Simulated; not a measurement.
# ScBi (rocksalt type): from bands to localised orbitals

Where do the localised orbitals of ScBi (rocksalt type) sit, how far are they spread, and how do the settings change that? The runs, in order: PBE, anion s p, 6×6×6; PBE, anion s p, 4×4×4; PBE, anion p, 6×6×6; PBE, metal d and anion p, 6×6×6; PBE, metal d and anion p, disentangled, 6×6×6; PBE, metal d, 6×6×6; r2SCAN, anion s p, 6×6×6; r2SCAN, anion p, 6×6×6; r2SCAN, metal d, 6×6×6 (level, trial orbitals, Wannier mesh).

Method: plane waves, PAW.

2 further runs of the same task are left out: 2 that didn't finish.

### Step 1. The structure to begin with

It takes space group Fm-3m (No. 225, cubic). Conventional cell: a = 6.014 Å, b = 6.014 Å, c = 6.014 Å, α = 90.00°, β = 90.00°, γ = 90.00°. Sc (site symmetry m-3m) has 6 Bi at 3.01 Å as nearest neighbours. Around Bi (site symmetry m-3m) lie 6 Sc at 3.01 Å.

As a file:

```
Sc Bi
1.0
     0.00000    3.00691    3.00691
     3.00691    0.00000    3.00691
     3.00691    3.00691    0.00000
Sc Bi
1 1
Direct
  0.00000 0.00000 0.00000
  0.50000 0.50000 0.50000
```

The cell was relaxed beforehand with r2SCAN; those runs aren't shown. No run includes spin-orbit coupling, which matters for Bi.

### Step 2. PBE, anion s p, 6×6×6

The input, input.yaml:

```yaml
crystal:
  lattice:
    - [0.0, 3.0069059513, 3.0069059513]
    - [3.0069059513, 0.0, 3.0069059513]
    - [3.0069059513, 3.0069059513, 0.0]
  atoms:
    - { symbol: Sc, position: [0.0, 0.0, 0.0] }
    - { symbol: Bi, position: [0.5, 0.5, 0.5] }
kpoints:
  mp_grid: { grid: [6, 6, 6] }
  band_path:
    path:
      - [[0.0, 0.0, 0.0], [0.5, -4.659168460561e-35, 0.5], [0.625, 0.25, 0.625]]
      - [[0.375, 0.375, 0.75], [0.0, 0.0, 0.0], [0.5, 0.5, 0.5], [0.5, 0.25, 0.75], [0.5, -4.659168460561e-35, 0.5]]
    npoints: 10
hamiltonian:
  xc: pbe
scf:
  occupations: { method: fermi_dirac, width: 0.02 }
  n_extra_bands: 6
output:
  forces: false
  stress: false
  eigenvalues: true
  wannier:
    kmesh: [6, 6, 6]
    projections: [{ species: Bi, l: s, shell: 6 }, { species: Bi, l: p, shell: 6 }]
    minimise: true
    write_hr: true
    conv_tol: 1.0e-08
    max_iter: 3000
```

Launch:

```bash
dft run input.yaml --threads 4 --pin off --max-ram 3686MiB --backend cpu --events-out ev --progress --plain --runs-dir out
```

Log, shortened:

```text
Warning: RAYON_NUM_THREADS=4 ignored (pool sized by the plan → 4); use --threads N
scf.n_extra_bands = 6 over 13 filled bands (N_el = 26.0): the run solves 19 bands
[...]
Pseudopotentials: kind: paw
Pseudopotential: Sc, paw, valence charge 11, recommended cutoff 420 eV (normal), Sc.paw
Pseudopotential: Bi, paw, valence charge 15, recommended cutoff 420 eV (normal), Bi.paw
Functional definition: PBE
[...]
Crystal: 2 atoms, lattice volume = 54.374 Å³
Basis set: ecut = 420 eV, 1067 PW (Γ)
Bands: 19, of which v1, the nominal top of the filled ones, is band 13 counted from 1 (12 counted from 0)
Symmetry: 48 space group operations
Space group: Fm-3m (ITA 225), of the structure as read, at distance tolerance 3.8e-5 Å
k-points: 16 of 216
[...]
SCF converged after 6 iterations
Free energy (F): -14533.715274 eV
[...]
E sigma→0 (E₀):  -14533.714255 eV
Entropy (-TS):   -0.002037 eV (-1.018 meV/atom)
Fermi energy:    10.696785 eV
[...]
--- Band table (eV; the first three rows and the last of 16) ---
  k-point 0: bands = ["-39.3222", "-17.9397", "-17.9397", "-17.9397", "-11.3006", "-11.3006", "-11.2467", "-11.2467", "-11.2467", "-0.7768", "11.5662", "11.5662", "11.5662", "11.9257", "11.9257", "12.0999", "12.0999", "12.0999", "14.1894"]
[...]
Wannier search: line search 1 of at most 3000: gauge-dependent spread (as the search counts it) 3.3235238 Å², largest recent change 2.7e-1 Å² and fall left 3.7e-4 Å² against conv_tol 1.0e-8 Å², 0 stops escaped
```

Wall time 2 s (4 threads of Arm Neoverse V2, shared host); peak memory 0.35 GiB.

wannier.win names the bands that the functions span: 10, combinations of 11-18 (counted from 1; 13 are filled by count, though the bands overlap). Combinations are drawn from entangled bands, so such a model needn't follow any one band.

The head of wannier.spreads.toml:

```toml
omega_i_ang2 = 10.927095521624537
omega_d_ang2 = 0.0014545926075436963
omega_od_ang2 = 1.8550064113760603
omega_total_ang2 = 12.783556525608141
least_projectability = 0.6810233854191101
b_vectors_match_mmn = true
n_iter = 35
converged = true
rejected_fitted_steps = 2
```

The functions (centres in Å, on-site energies from the highest level of the last filled band):

```
n      x      y      z  spread (Å²)  on-site (eV)  nearest atoms  distance (Å)
1  2.629  3.385  3.385        3.196        -4.925            Bi2          0.65
2  3.385  2.629  3.385        3.196        -4.925            Bi2          0.65
3  2.629  2.629  2.629        3.196        -4.925            Bi2          0.65
4  3.385  3.385  2.629        3.196        -4.925            Bi2          0.65
```

The largest hoppings ⟨m, 0|H|n, R⟩, one of each Hermitian pair (signs follow the phases of the functions):

```
m  n       R  distance (Å)  t (eV)
2  4   0 0 0          1.07  -2.093
3  4   0 0 0          1.07  -2.093
2  3   0 0 0          1.07  -2.093
1  4   0 0 0          1.07  -2.093
1  2   0 0 0          1.07  -2.093
1  3   0 0 0          1.07  -2.093
2  4  0 1 -1          3.18  -0.428
4  3   0 0 1          3.18  -0.428
1  2  1 -1 0          3.18  -0.428
2  3   0 1 0          3.18  -0.428
1  4  1 0 -1          3.18  -0.428
1  3   1 0 0          3.18  -0.428
3  3   0 0 1          4.25   0.245
1  1  1 -1 0          4.25   0.245
```

Interpolated bands at the corners of the path, eV from the highest level of the last filled band:

```
point      e1     e2     e3     e4
    Γ  -12.34   0.53   0.53   0.53
    X  -11.04  -4.31  -1.63  -1.63
    U  -10.96  -3.96  -3.69  -2.03
    K  -10.96  -3.96  -3.69  -2.03
    Γ  -12.34   0.53   0.53   0.53
    L  -11.08  -5.28  -2.32  -2.32
    W  -10.93  -3.61  -3.52  -3.02
    X  -11.04  -4.31  -1.63  -1.63
```

Along the path each interpolated band stays within 0.01, 0.32, 0.68, 0.78 eV of the nearest computed level, from the lowest band up.

### Step 3. PBE, anion s p, 4×4×4

input.yaml, as its differences from that of step 2:

```diff
@@ -25,3 +25,3 @@
   wannier:
-    kmesh: [6, 6, 6]
+    kmesh: [4, 4, 4]
     projections: [{ species: Bi, l: s, shell: 6 }, { species: Bi, l: p, shell: 6 }]
```

Launch:

```bash
dft run input.yaml --threads 4 --pin off --max-ram 3686MiB --backend cpu --events-out ev --progress --plain --runs-dir out
```

Log, shortened:

```text
Warning: RAYON_NUM_THREADS=4 ignored (pool sized by the plan → 4); use --threads N
scf.n_extra_bands = 6 over 13 filled bands (N_el = 26.0): the run solves 19 bands
[...]
[... 4 set-up lines as earlier in the session ...]
[...]
Crystal: 2 atoms, lattice volume = 54.374 Å³
[...]
Fermi energy:    10.696785 eV
[...]
--- Band table (eV; the first three rows and the last of 16) ---
  k-point 0: bands = ["-39.3222", "-17.9397", "-17.9397", "-17.9397", "-11.3006", "-11.3006", "-11.2467", "-11.2467", "-11.2467", "-0.7768", "11.5662", "11.5662", "11.5662", "11.9257", "11.9257", "12.0999", "12.0999", "12.0999", "14.1894"]
[...]
Wannier search: line search 1 of at most 3000: gauge-dependent spread (as the search counts it) 3.1273874 Å², largest recent change 1.7e-1 Å² and fall left 4.1e-4 Å² against conv_tol 1.0e-8 Å², 0 stops escaped
```

Wall time 1.2 s (4 threads of Arm Neoverse V2, shared host); peak memory 0.26 GiB.

wannier.win names the bands that the functions span: 10, combinations of 11-18 (counted from 1; 13 are filled by count, though the bands overlap). Combinations are drawn from entangled bands, so such a model needn't follow any one band.

The head of wannier.spreads.toml:

```toml
omega_i_ang2 = 9.126430816226275
omega_d_ang2 = 0.0036743535781900913
omega_od_ang2 = 1.7315047407609208
omega_total_ang2 = 10.861609910565386
least_projectability = 0.7116109141006608
b_vectors_match_mmn = true
n_iter = 32
converged = true
rejected_fitted_steps = 2
```

The functions (centres in Å, on-site energies from the highest level of the last filled band):

```
n      x      y      z  spread (Å²)  on-site (eV)  nearest atoms  distance (Å)
1  2.614  3.400  3.400        2.715        -4.900            Bi2          0.68
2  3.400  3.400  2.614        2.715        -4.900            Bi2          0.68
3  2.614  2.614  2.614        2.715        -4.900            Bi2          0.68
4  3.400  2.614  3.400        2.715        -4.900            Bi2          0.68
```

Along the path each interpolated band stays within 0.03, 0.57, 0.68, 0.68 eV of the nearest computed level, from the lowest band up.

### Step 4. PBE, anion p, 6×6×6

input.yaml, as its differences from that of step 3:

```diff
@@ -25,4 +25,4 @@
   wannier:
-    kmesh: [4, 4, 4]
-    projections: [{ species: Bi, l: s, shell: 6 }, { species: Bi, l: p, shell: 6 }]
+    kmesh: [6, 6, 6]
+    projections: [{ species: Bi, l: p, shell: 6 }]
     minimise: true
```

Launch:

```bash
dft run input.yaml --threads 4 --pin off --max-ram 3686MiB --backend cpu --events-out ev --progress --plain --runs-dir out
```

Log, shortened:

```text
Warning: RAYON_NUM_THREADS=4 ignored (pool sized by the plan → 4); use --threads N
scf.n_extra_bands = 6 over 13 filled bands (N_el = 26.0): the run solves 19 bands
[...]
[... 4 set-up lines as earlier in the session ...]
[...]
Crystal: 2 atoms, lattice volume = 54.374 Å³
[...]
Fermi energy:    10.696785 eV
[...]
--- Band table (eV; the first three rows and the last of 16) ---
  k-point 0: bands = ["-39.3222", "-17.9397", "-17.9397", "-17.9397", "-11.3006", "-11.3006", "-11.2467", "-11.2467", "-11.2467", "-0.7768", "11.5662", "11.5662", "11.5662", "11.9257", "11.9257", "12.0999", "12.0999", "12.0999", "14.1894"]
[...]
Wannier search: line search 1 of at most 3000: gauge-dependent spread (as the search counts it) 0.3653811 Å², largest recent change 9.1e-4 Å² and fall left 1.7e-7 Å² against conv_tol 1.0e-8 Å², 0 stops escaped
```

Wall time 1.8 s (4 threads of Arm Neoverse V2, shared host); peak memory 0.36 GiB.

wannier.win, as written (k points left out):

```
! dft wannier90 interface
! projections by site (counted from 0) and shell: 1 6P
! states of the run's bands (counted from 1): combinations of 11-18
! their least projectability: 0.6810
num_bands = 3
num_wann  = 3
num_iter  = 2000
conv_tol = 1e-8
conv_window = 5
guiding_centres = true
write_hr = true

begin unit_cell_cart
Ang
  0.0  3.0069059513  3.0069059513
  3.0069059513  0.0  3.0069059513
  3.0069059513  3.0069059513  0.0
end unit_cell_cart

begin atoms_frac
Sc  0.0  0.0  0.0
Bi  0.5  0.5  0.5
end atoms_frac

mp_grid = 6 6 6
```

wannier.win names the bands that the functions span: combinations of 11-18 (counted from 1; 13 are filled by count, though the bands overlap). Combinations are drawn from entangled bands, so such a model needn't follow any one band.

The head of wannier.spreads.toml:

```toml
omega_i_ang2 = 12.34097835044927
omega_d_ang2 = 0.000000000000000000000000011962941119214622
omega_od_ang2 = 0.3057301744697
omega_total_ang2 = 12.646708524918969
least_projectability = 0.6810233853998809
b_vectors_match_mmn = true
n_iter = 31
converged = true
rejected_fitted_steps = 1
```

The functions (centres in Å, on-site energies from the highest level of the last filled band):

```
n      x      y      z  spread (Å²)  on-site (eV)  nearest atoms  distance (Å)
1  3.007  3.007  3.007        4.216        -2.816            Bi2          0.00
2  3.007  3.007  3.007        4.216        -2.816            Bi2          0.00
3  3.007  3.007  3.007        4.216        -2.816            Bi2          0.00
```

The largest hoppings ⟨m, 0|H|n, R⟩, one of each Hermitian pair (signs follow the phases of the functions):

```
m  n       R  distance (Å)  t (eV)
3  3  1 -1 0          4.25   0.483
2  2  1 0 -1          4.25   0.483
1  1   1 0 0          4.25   0.483
2  1   0 0 1          4.25   0.287
1  2   0 0 1          4.25   0.287
1  3   0 1 0          4.25  -0.287
3  1   0 1 0          4.25  -0.287
3  2  0 1 -1          4.25   0.287
```

Interpolated bands at the corners of the path, eV from the highest level of the last filled band:

```
point     e1     e2     e3
    Γ   0.53   0.53   0.53
    X  -4.31  -1.63  -1.63
    U  -3.96  -3.69  -2.03
    K  -3.96  -3.69  -2.03
    Γ   0.53   0.53   0.53
    L  -5.28  -2.32  -2.32
    W  -3.57  -3.57  -3.02
    X  -4.31  -1.63  -1.63
```

Along the path each interpolated band stays within 0.33, 0.68, 0.78 eV of the nearest computed level, from the lowest band up.

### Step 5. PBE, metal d and anion p, 6×6×6

input.yaml, as its differences from that of step 4:

```diff
@@ -26,3 +26,3 @@
     kmesh: [6, 6, 6]
-    projections: [{ species: Bi, l: p, shell: 6 }]
+    projections: [{ species: Sc, l: d, shell: 3 }, { species: Bi, l: p, shell: 6 }]
     minimise: true
```

Launch:

```bash
dft run input.yaml --threads 4 --pin off --max-ram 3686MiB --backend cpu --events-out ev --progress --plain --runs-dir out
```

Log:

```text
Warning: RAYON_NUM_THREADS=4 ignored (pool sized by the plan → 4); use --threads N
scf.n_extra_bands = 6 over 13 filled bands (N_el = 26.0): the run solves 19 bands
Engine: dft, aarch64-unknown-linux-gnu
[... 4 set-up lines as earlier in the session ...]
  parameter kappa = 0.804
  parameter beta = 0.06672455060314922
  exchange = pbe_x(kappa = kappa, mu = beta*pi^2/3)
  correlation = pbe_c(beta = beta)
Crystal: 2 atoms, lattice volume = 54.374 Å³
Basis set: ecut = 420 eV, 1067 PW (Γ)
Bands: 19, of which v1, the nominal top of the filled ones, is band 13 counted from 1 (12 counted from 0)
[... 2 set-up lines as earlier in the session ...]
k-points: 16 of 216
Non-local potential: Sc, projectors of the file, l = 0: 3, l = 1: 2, l = 2: 3, l = 3: 1
Non-local potential: Bi, projectors of the file, l = 0: 2, l = 1: 2, l = 2: 2, l = 3: 2
PAW form: soft (Blöchl's): semilocal exchange-correlation on the pseudo side does not see the compensation charge
PAW one-centre angular grid: Sc, 590 points (default); XC on 64 Gauss nodes
PAW one-centre angular grid: Bi, 590 points (default); XC on 64 Gauss nodes
Initial density: superposition of atomic densities (neutral atoms: chi_scale 0, normalization atom), corrected by the library's trained network
Initial wavefunctions: pseudopotential atomic-orbital guess
Functional: x = pbe(κ = 0.804, μ = 0.2195149727645171), c = pbe(β = 0.06672455060314922)
SCF iter   1: F=—  HF=-14533.715499 eV  |F-HF|=—  |Δ(HF+E_count)|=         —  Δρ=2.02e-3  dr2=4.13e-3  ethr=1.77e-3  ⟨swp⟩=5.5  Hψ=1329  notcnv=0
preconditioner: auto → Kerker (q_TF=auto, 2.413 Å⁻¹)  [metal: Δε(μ)=0.037 eV  Ē_g=6.818 eV  σ=0.020 eV  W_gap=0.41  n_scr=14 (ndim 8)  ℏωp=14.2 eV  f_vac=0.000  D(μ)=1.53/eV (n_scr^D=14)]
SCF iter   2: F=—  HF=-14533.715410 eV  |F-HF|=—  |Δ(HF+E_count)|=   8.96e-5  Δρ=1.14e-3  dr2=1.37e-3  ethr=1.59e-5  ⟨swp⟩=2.2  Hψ=553  notcnv=0  defer=14
SCF iter   3: F=—  HF=-14533.715264 eV  |F-HF|=—  |Δ(HF+E_count)|=   1.46e-4  Δρ=2.02e-4  dr2=3.70e-5  ethr=5.26e-6  ⟨swp⟩=2.0  Hψ=391  notcnv=0  defer=14
SCF iter   4: F=—  HF=-14533.715273 eV  |F-HF|=—  |Δ(HF+E_count)|=   8.86e-6  Δρ=6.01e-5  dr2=2.67e-6  ethr=1.42e-7  ⟨swp⟩=2.3  Hψ=394  notcnv=0  defer=14
SCF iter   5: F=—  HF=-14533.715274 eV  |F-HF|=—  |Δ(HF+E_count)|=   7.26e-7  Δρ=2.17e-5  dr2=4.30e-7  ethr=1.03e-8  ⟨swp⟩=2.5  Hψ=398  notcnv=0  defer=14
SCF iter   6: F=-14533.715274 eV  HF=-14533.715274 eV  |F-HF|=9.42e-9  |Δ(HF+E_count)|=   6.66e-8  Δρ=6.00e-6  dr2=3.31e-8  ethr=3.85e-10  ⟨swp⟩=6.1  Hψ=808  notcnv=0
SCF 1 converged in 6 iterations: F = -14533.715274 eV  dr2 = 3.31e-8
NSCF: frozen V_eff on 62 k-points
NSCF: frozen V_eff on 19 k-points
the Wannier pass solved 19 of the 216 points of its mesh, and has the states at the others by symmetry: states obtained by the crystal's operations at points that were solved too leave a residual of 7.04e-13 eV (read by the count's bands and the next), within 4.17e-6 eV
NSCF: frozen V_eff on 19 k-points
the Wannier pass solved 19 of the 216 points of its mesh, and has the states at the others by symmetry: states obtained by the crystal's operations at points that were solved too leave a residual of 8.65e-13 eV (read by the count's bands and the next), within 4.17e-6 eV
SCF converged after 6 iterations
Free energy (F): -14533.715274 eV
Harris-Foulkes:  -14533.715274 eV  (|F-HF|=9.42e-9)
Internal energy: -14533.713237 eV  (E = F + TS)
E sigma→0 (E₀):  -14533.714255 eV
Entropy (-TS):   -0.002037 eV (-1.018 meV/atom)
Fermi energy:    10.696785 eV
--- Per-component energies (eV) ---
  E_band       = -246.151438
  E_kinetic    = 565.980877
  E_local      = -2294.147893  (includes V_loc(G=0)·N_el)
  E_nonlocal   = 640.151579
  E_hartree    = 759.300076
  E_xc         = -255.779229
  E_vxc        = -273.994922  (∫ρ·V_xc dr)
  E_paw        = -11619.469781  (= ΣΔE_a)
  E_vpaw       = -402.747152  (= ΣTr[D̂ρ^β])
  E_aug_tail   = -0.000444  (compensation charges beyond the density's cutoff)
  E_ewald      = -2329.748422
  E_smearing   = -0.002037  (= −TS)
  E_closure    = -0.000000  (closes the sum)
  Σ components = -14533.715274   (vs F -14533.715274, Δ=0.00e0)
--- Band table (eV; the first three rows and the last of 16) ---
  k-point 0: bands = ["-39.3222", "-17.9397", "-17.9397", "-17.9397", "-11.3006", "-11.3006", "-11.2467", "-11.2467", "-11.2467", "-0.7768", "11.5662", "11.5662", "11.5662", "11.9257", "11.9257", "12.0999", "12.0999", "12.0999", "14.1894"]
  k-point 1: bands = ["-39.3218", "-17.9479", "-17.9426", "-17.9426", "-11.2940", "-11.2940", "-11.2445", "-11.2425", "-11.2425", "-0.5243", "9.5696", "10.5294", "10.5294", "11.8026", "11.8026", "12.0691", "13.6595", "13.6595", "15.8342"]
  k-point 2: bands = ["-39.3209", "-17.9643", "-17.9486", "-17.9486", "-11.2814", "-11.2814", "-11.2403", "-11.2336", "-11.2336", "0.0880", "7.2712", "9.5816", "9.5816", "12.2033", "12.2033", "12.3243", "15.0744", "15.1392", "15.1392"]
  k-point 15: bands = ["-39.3201", "-17.9613", "-17.9553", "-17.9539", "-11.3004", "-11.2797", "-11.2469", "-11.2266", "-11.2170", "0.6088", "7.5881", "8.5883", "8.8158", "11.8750", "12.6449", "12.6817", "12.8076", "13.1221", "15.9040"]
Wannier search: line search 1 of at most 3000: gauge-dependent spread (as the search counts it) 2.2394843 Å², largest recent change 1.0e-1 Å² and fall left 2.2e-4 Å² against conv_tol 1.0e-8 Å², 0 stops escaped
```

It took 1.6 s on 4 threads of Arm Neoverse V2, shared host; peak memory 0.37 GiB.

wannier.win, as written (k points left out):

```
! dft wannier90 interface
! projections by site (counted from 0) and shell: 0 3D, 1 6P
! states of the run's bands (counted from 1): combinations of 11-19
! their least projectability: 0.5812
num_bands = 8
num_wann  = 8
num_iter  = 2000
conv_tol = 1e-8
conv_window = 5
guiding_centres = true
write_hr = true

begin unit_cell_cart
Ang
  0.0  3.0069059513  3.0069059513
  3.0069059513  0.0  3.0069059513
  3.0069059513  3.0069059513  0.0
end unit_cell_cart

begin atoms_frac
Sc  0.0  0.0  0.0
Bi  0.5  0.5  0.5
end atoms_frac

mp_grid = 6 6 6
```

wannier.win names the bands that the functions span: combinations of 11-19 (counted from 1; 13 are filled by count, though the bands overlap). Combinations are drawn from entangled bands, so such a model needn't follow any one band.

The head of wannier.spreads.toml:

```toml
omega_i_ang2 = 20.25616903319471
omega_d_ang2 = 0.0000000000000000000000002352249888245814
omega_od_ang2 = 2.0625396546855694
omega_total_ang2 = 22.318708687880278
least_projectability = 0.5812087548470756
b_vectors_match_mmn = true
n_iter = 29
converged = true
rejected_fitted_steps = 0
```

The functions (centres in Å, on-site energies from the highest level of the last filled band):

```
n      x      y      z  spread (Å²)  on-site (eV)  nearest atoms  distance (Å)
1  0.000  0.000  0.000        2.606         0.874            Sc1          0.00
2  0.000  0.000  0.000        1.656         0.463            Sc1          0.00
3  0.000  0.000  0.000        1.656         0.463            Sc1          0.00
4  0.000  0.000  0.000        2.607         0.874            Sc1          0.00
5  0.000  0.000  0.000        1.656         0.463            Sc1          0.00
6  3.007  3.007  3.007        4.046        -1.697            Bi2          0.00
7  3.007  3.007  3.007        4.045        -1.697            Bi2          0.00
8  3.007  3.007  3.007        4.046        -1.697            Bi2          0.00
```

The largest hoppings ⟨m, 0|H|n, R⟩, one of each Hermitian pair (signs follow the phases of the functions):

```
m  n       R  distance (Å)  t (eV)
8  8  0 1 -1          4.25   0.695
6  6   0 1 0          4.25   0.695
7  7  1 -1 0          4.25   0.694
6  1   1 1 0          3.01  -0.694
6  1   0 0 1          3.01   0.694
8  1   0 0 1          3.01  -0.694
8  1   1 1 0          3.01   0.694
7  4   1 0 1          3.01  -0.602
7  4   0 1 0          3.01   0.602
7  4   0 1 1          3.01  -0.602
7  4   1 0 0          3.01   0.602
8  4   0 1 0          3.01  -0.600
8  4   1 0 1          3.01   0.600
6  4   1 0 0          3.01   0.600
```

Interpolated bands at the corners of the path, eV from the highest level of the last filled band:

```
point     e1     e2     e3     e4    e5    e6    e7    e8
    Γ   0.00   0.00   0.00   0.36  0.36  0.53  0.53  0.53
    X  -4.31  -1.63  -1.63  -1.10  0.78  1.24  1.24  1.98
    U  -3.92  -3.66  -2.08   0.03  1.06  1.32  1.54  1.89
    K  -3.92  -3.66  -2.08   0.03  1.06  1.32  1.53  1.89
    Γ   0.00   0.00   0.00   0.36  0.36  0.53  0.53  0.53
    L  -5.28  -2.32  -2.32   0.88  0.88  1.13  4.39  4.39
    W  -3.57  -3.57  -3.01   0.88  0.88  1.01  1.25  1.54
    X  -4.31  -1.63  -1.63  -1.10  0.78  1.24  1.24  1.98
```

Along the path each interpolated band stays within 0.08, 0.04, 0.04, 0.04, 0.08, 0.11, 0.38, 0.39 eV of the nearest computed level, from the lowest band up.

(Continued in part 2 of 3.)
